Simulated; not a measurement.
**Two states of ReSe₂**

```
Se Re
1.0
     3.92539    0.00000    0.00000
     0.00000    3.92539    0.00000
     0.00000    0.00000    8.02041
Se Re
4 2
Direct
  0.00000 0.00000 0.00000
  0.50000 0.50000 0.00000
  0.50000 0.00000 0.63000
  0.00000 0.50000 0.37000
  0.50000 0.00000 0.27000
  0.00000 0.50000 0.73000
```

Level: PBE; 420 eV; 5×5×3 Γ-centred mesh; gaussian occupations (width 0.0291 eV); the program, fixed geometry.

State A: Re5 along (1.00, 0.00, 0.00), Re6 along (1.00, 0.00, 0.00) (spinors with spin-orbit coupling). State B: Re5 along (0.00, 0.00, 1.00), Re6 along (0.00, 0.00, -1.00) (spinors with spin-orbit coupling).

Task: Which state is lower, and how do they differ?

Result: State B is lower by 0.9 meV an atom at zero smearing. So small a gap isn't resolved on this mesh where a state is a metal.

| state | free energy (meV/atom) | largest moment in a small sphere (μB) | net moment (μB/cell) | gap on mesh (eV) | pressure (GPa) | largest force (eV/Å) |
| --- | --- | --- | --- | --- | --- | --- |
| A | 1.2 | 0.99 | 2.79 | metal | -10.1 | 0.86 |
| B | 0.0 | 1.30 | 0.00 | metal | -8.8 | 0.59 |

Origin: a known structure type with other elements, at an estimated volume, so it need not be a known compound. Caveats: the k mesh is coarse if the cell is a metal; the SCF threshold is loose for a stress; the magnetisation is less converged than the charge; the stability of the state was not judged; atoms or cell far from equilibrium.

Run times: of two timed runs behind this (inputs of 6 atoms), the shorter needed 2.6 min of wall time and the longer 8.5 min, on 2 threads of Arm Neoverse V2. Launch command: `dft run input.yaml --threads 2 --pin off --max-ram 5120MiB --backend cpu --events-out ev --progress --plain --runs-dir out`. The hosts were shared, and the program was a development build.
